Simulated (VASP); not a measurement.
Input of a VASP 6.6.1 run:

Contents of INCAR:

```
SYSTEM = SiS2
PREC     = Accurate       ! precision mode
ENCUT    = 520            ! plane-wave cutoff, eV
EDIFF    = 1E-6           ! SCF threshold, eV
ISMEAR   = 0              ! smearing method
SIGMA    = 0.01           ! smearing width, eV
LREAL    = .False.        ! projectors in reciprocal space
LASPH    = .True.         ! aspherical terms in the spheres
NELM     = 100            ! most SCF steps
ALGO     = Normal         ! electronic algorithm
ISIF     = 2              ! what is computed and relaxed
LWAVE    = .False.        ! write WAVECAR
LCHARG   = .False.        ! write CHGCAR
GGA      = PE             ! functional
NBANDS   = 15             ! bands
```

KPOINTS

```
regular mesh
0
Gamma
  6 6 4
  0 0 0
```

Contents of POSCAR:

```
SiS2
1.0
    3.2811377179      0.0000000000      0.0000000000
   -1.6405688589      2.8415486170      0.0000000000
    0.0000000000      0.0000000000      5.8925371355
Si S
1 2
Direct
    0.0000000000      0.0000000000      0.0000000000
    0.3333333333      0.6666666667      0.2228893843
    0.6666666667      0.3333333333      0.7771106157
```

Potentials or basis: VASP PAW PBE potentials, release 64 (Si, S).

The run is started by

```sh
$ cat potpaw_PBE.64/Si/POTCAR potpaw_PBE.64/S/POTCAR > POTCAR
$ mpirun -np 1 vasp_std > vasp.out
```

(1) What does it give for the largest force?

(2) Predict the pressure.

(3) Estimate the band gap on the k mesh.

Answers

(1) 0.102 eV/Å.

(2) 2.3 GPa.

(3) 1.39 eV, indirect (least direct gap 1.96 eV).

Caveat: this functional lacks dispersion, which binds the layers, so the pressure and a relaxed spacing across them are unreliable.

Time and hardware: the PBE single point behind this (3 atoms in its input) needed 9.9 s of wall time on one MPI rank of AMD EPYC 9R45 (Zen 5). The host was shared with other jobs.
